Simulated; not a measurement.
## ReTe₃Os: from a trial structure to a relaxed crystal

Computed with DFT PBE, scalar-relativistic, plane waves, PAW. Cutoff 420 eV, Γ-centred k mesh, Gaussian smearing, no spin polarisation in the final step.

ReTe₃Os was placed on the tetragonal perovskite structure type (P4mm, No. 99), with Re in place of Ba, Os in place of Ti, Te in place of O, at a guessed volume.

```xyz
5
Lattice="4.7513 0.0000 0.0000 0.0000 4.7513 0.0000 0.0000 0.0000 4.8108" Properties=species:S:1:pos:R:3 pbc="T T T"
Re    0.0000    0.0000    0.0000
Te    2.3757    2.3757    4.6906
Te    0.0000    2.3757    2.3333
Te    2.3757    0.0000    2.3333
Os    2.3757    2.3757    2.4776
```

Steps on the 4×4×4 mesh (5 atoms). 12 of 18 steps are shown, and the free energy counts from the last. Trial steps that were taken back and renewals of the plane-wave basis can be among the rows.

```tsv
step	ΔF (meV/atom)	V (Å³/atom)	P (GPa)	largest force component (eV/Å)
1	1270.2	21.72	29.42	7.406
3	659.1	25.68	1.61	2.712
4	403.8	26.11	-0.34	3.076
6	110.2	26.45	-0.25	1.154
7	80.5	27.00	2.24	0.941
9	65.9	27.53	-2.29	1.001
10	53.0	27.02	0.09	0.046
12	32.2	27.07	1.20	0.016
13	19.4	27.61	0.33	0.218
15	2.0	28.49	0.20	0.338
16	0.8	28.46	-0.25	0.059
18	0.0	28.27	0.12	0.028
```

Steps on the 8×8×6 mesh (5 atoms). 8 of 11 steps are shown, and the free energy counts from the last.

| step | ΔF (meV/atom) | V (Å³/atom) | P (GPa) | largest force component (eV/Å) |
| --- | --- | --- | --- | --- |
| 1 | 14.5 | 28.27 | 0.03 | 0.243 |
| 2 | 15.2 | 27.41 | 0.13 | 0.444 |
| 3 | 8.7 | 28.10 | 0.09 | 0.142 |
| 4 | 3.9 | 28.01 | -0.37 | 0.246 |
| 5 | 1.9 | 27.83 | -0.25 | 0.556 |
| 6 | 0.5 | 27.87 | -0.01 | 0.090 |
| 8 | 0.0 | 27.77 | 0.01 | 0.030 |
| 11 | 0.0 | 27.78 | 0.01 | 0.005 |

A final relaxation ran on a 8×8×6 mesh. The relaxed crystal, P4mm (No. 99):

```
Re Te Os
1.0
     4.49837    0.00000    0.00000
     0.00000    4.49837    0.00000
     0.00000    0.00000    6.86388
Re Te Os
1 3 1
Cartesian
  0.0000 0.0000 1.1950
  2.2492 2.2492 6.4928
  0.0000 2.2492 2.6307
  2.2492 0.0000 2.6307
  2.2492 2.2492 3.9360
```

```
Volume per atom          : 27.78 Å³
Density                  : 9.08 g/cm³
Energy over the elements : 0.94 eV/atom
Gap on the 8×8×6 mesh    : 0 eV (a metal)
```

Formation energies are uncorrected and refer to the elements' standard structures at the same level.

The final run used a 8×8×6 mesh on its 5-atom cell and 0.10 eV smearing. For metals, differences of a few meV/atom aren't resolved. Spin–orbit coupling is left out.

A structure relaxed within its symmetry needn't be a true minimum.

Cost: 3 runs of about 13 core-minutes in all, on Arm Neoverse V1 (shared hosts).